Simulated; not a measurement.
The cell is In4P3N as one 8-atom ordering (Pmm2) on the zincblende lattice; cell and atoms were relaxed with r2SCAN. Space group Pmm2 (No. 25), orthorhombic; conventional cell a = 4.010 Å, b = 8.092 Å, c = 5.627 Å, 22.83 Å³ an atom. N is surrounded by 4 In at 2.20–2.29 Å; In is surrounded by 2 N at 2.29 Å and 2 P at 2.55 Å; P is surrounded by 4 In at 2.51–2.55 Å; In is surrounded by 1 N at 2.20 Å and 3 P at 2.53–2.59 Å; P is surrounded by 4 In at 2.53–2.59 Å; In is surrounded by 4 P at 2.51–2.53 Å.

```cif
data_structure
_symmetry_space_group_name_H-M 'Pmm2'
_symmetry_Int_Tables_number 25
_cell_length_a 4.0102
_cell_length_b 8.0922
_cell_length_c 5.6273
_cell_angle_alpha 90.000
_cell_angle_beta 90.000
_cell_angle_gamma 90.000
_cell_volume 182.62
loop_
_atom_site_label
_atom_site_type_symbol
_atom_site_symmetry_multiplicity
_atom_site_Wyckoff_symbol
_atom_site_fract_x
_atom_site_fract_y
_atom_site_fract_z
_atom_site_occupancy
N1 N 1 a 0.00000 0.00000 0.00289 1
In1 In 1 c 0.50000 0.00000 0.80725 1
P1 P 2 h 0.50000 0.76766 0.50186 1
In2 In 2 g 0.00000 0.77833 0.22837 1
P2 P 1 b 0.00000 0.50000 0.00150 1
In3 In 1 d 0.50000 0.50000 0.72791 1
```

The questions ask for values computed with an electronic-structure code on this geometry. Non-magnetic throughout. Whether this structure exists isn't addressed.

Question: What gap does PBE give, and where are the band edges?

Answer: With PBE the bands overlap by 0.04 eV (counted from 1, band 36 peaks at Y and band 37 bottoms out at Γ–Z (0.10 of the way from Γ)): no gap.

Question: Estimate the gap with PBE+SOC on 6×4×4.

Answer: PBE+SOC gives no gap: the lowest nominally empty band dips 0.03 eV below the top of the last filled one (its bottom at Γ–Z (0.10 of the way from Γ), the top at Y), so the cell is a metal or semimetal at this level.

Question: What does r2SCAN give for the gap (6×4×4 mesh)?

Answer: r2SCAN gives no gap: the lowest nominally empty band dips 0.02 eV below the top of the last filled one (its bottom at Γ, the top at Y), so the cell is a metal or semimetal at this level.

Question: Estimate the gap with HSE06 on 4×2×4.

Answer: HSE06 gives an indirect gap of 0.11 eV, from Y to Γ; the least direct gap is 0.14 eV at Γ.

Only the levels marked +SOC include spin-orbit coupling.

The meshes of the hybrids are coarse, so their gaps aren't converged to the digits shown.

Timing: 6 timed runs behind this (inputs of 8 atoms) took 15 s to 2.6 min of wall time each (median 44 s), on 4 threads of Intel Xeon Platinum 8488C (Sapphire Rapids). Among them: r2SCAN single point, 15 s; PBE band structure, 17 s; PBE relaxation, 39 s; r2SCAN relaxation, 50 s; HSE06 single point, 2.6 min. Launch command: `dft run input.yaml --threads 4 --pin off --max-ram 6451MiB --backend cpu --events-out ev --progress --plain --runs-dir out`. The times give a sense of scale, and aren't a controlled comparison. The hosts were shared, so the times are rough. The program was a development build.
